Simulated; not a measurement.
The guess for Si5As3 was proposed by analogy with related compounds (P-43m, No. 215). Its size is a guess.

```
CELL_PARAMETERS angstrom
5.20000 0.00000 0.00000
0.00000 5.20000 0.00000
0.00000 0.00000 5.20000
ATOMIC_POSITIONS crystal
Si 0.00000 0.00000 0.00000
Si 0.25000 0.75000 0.75000
Si 0.75000 0.75000 0.25000
Si 0.75000 0.25000 0.75000
Si 0.25000 0.25000 0.25000
As 0.50000 0.00000 0.50000
As 0.00000 0.50000 0.50000
As 0.50000 0.50000 0.00000
```

These are results of DFT PBE, scalar-relativistic, plane waves, PAW, not measurements. Cutoff 420 eV, Gaussian smearing, Γ-centred meshes. Cell and atoms relax first on a coarse mesh, the cell is then made exact in the group found at 0.06 to 0.08 Å, and last on a converged mesh; the steps can't lower the symmetry of their start. No spin polarisation.

A guess keeps its type if space group and coordination stay and the shape of the cell changes little (axis ratios within about 15 %, angles within 6°); the volume may change.

Question: Does this structure survive the relaxation?

Answer: It keeps its type. The symmetry stays P-43m (No. 215). The volume per atom grows by 26.5 %, from 17.6 to 22.2 Å³. The shortest distance goes from 2.25 Å (Si–As and Si–Si) to 2.36 Å (Si–Si). Counting neighbours within 15 % of an atom's shortest distance, the start has As 4, Si 4 and the end As 4, Si 4.

Energies over the elements count from the elements' standard structures at the same level, with no fitted energy shifts.

Question: At what energy does it end?

Answer: +0.25 eV/atom. It can't be a ground state, since the elements alone are lower.

The last run used a 6×6×6 mesh for its 8-atom cell and Gaussian smearing of 0.10 eV. An odd number of electrons in the primitive cell allows no gap without spin; a larger cell or a magnetic state could open one. The cell is a metal run without spin; a magnetic state may lie lower. The reference form of As is held partly by dispersion forces, which this level lacks. Symmetry constrained the relaxation, so the result can be a saddle point. Another cell of the same search, in P-3m1, lies 0.30 eV/atom lower, so this cell isn't the stable form at this level.

Time and hardware: 3 of the runs behind this (PBE cell relaxation; inputs of 8 to 16 atoms) needed 19 s to 6.4 min of wall time each, on one thread of Intel Xeon Platinum 8259CL (Skylake/Cascade Lake). Launch command: `dft run input.yaml --threads 1 --pin off --max-ram 2560MiB --backend cpu --events-out ev --progress --plain --runs-dir out`. The hosts were shared with other jobs. The program was a development build.
